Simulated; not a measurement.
LuAs built on the zincblende prototype was relaxed with 5 functionals, cell and atoms free, the symmetry of the start kept (meshes: PBE 6×6×6, r2SCAN 6×6×6, PBEsol 6×6×6, LDA 6×6×6, HSE06 4×4×4). All values are calculated for a non-magnetic cell, which may be hypothetical.

The HSE06 result:
```cif
data_structure
_symmetry_space_group_name_H-M 'F-43m'
_symmetry_Int_Tables_number 216
_cell_length_a 6.3512
_cell_length_b 6.3512
_cell_length_c 6.3512
_cell_angle_alpha 90.000
_cell_angle_beta 90.000
_cell_angle_gamma 90.000
_cell_volume 256.19
loop_
_atom_site_label
_atom_site_type_symbol
_atom_site_symmetry_multiplicity
_atom_site_Wyckoff_symbol
_atom_site_fract_x
_atom_site_fract_y
_atom_site_fract_z
_atom_site_occupancy
Lu1 Lu 4 a 0.00000 0.00000 0.00000 1
As1 As 4 d 0.25000 0.25000 0.75000 1
```

The symmetry is F-43m (No. 216, cubic); conventional cell a = 6.351 Å, 32.02 Å³ an atom. Around Lu lie 4 As at 2.75 Å; around As lie 4 Lu at 2.75 Å.

(1) How does the cell change with r2SCAN?

(2) What lattice does LDA give?

(3) Held at the r2SCAN cell, what mean stress do LDA and PBE find, and does its sign point to their own minimum?

Answers

(1) a = 6.311 Å; the volume differs by -1.9 % from HSE06's. Lu is surrounded by 4 As at 2.73 Å; As is surrounded by 4 Lu at 2.73 Å.

(2) a = 6.195 Å; the volume differs by -7.2 % from HSE06's. Lu has 4 As at 2.68 Å; As has 4 Lu at 2.68 Å.

(3) Yes. LDA -2.97 GPa, and its relaxed volume is -5.4 % from r2SCAN's; PBE +1.01 GPa, and its relaxed volume is +2.0 % from r2SCAN's. Compression counts positive, so a positive stress asks for a larger cell.

Wall times with 2 atoms in the input: LDA single point, 5.8 s; PBE band structure, 9.6 s; PBEsol relaxation, 13 s; LDA relaxation, 14 s; PBE relaxation, 22 s; r2SCAN relaxation, 27 s; HSE06 relaxation, 1.8 min. They ran on 2 threads of Arm Neoverse N1. The times give a sense of scale, and aren't a controlled comparison. The hosts were shared, so the times are rough. The program was a development build.
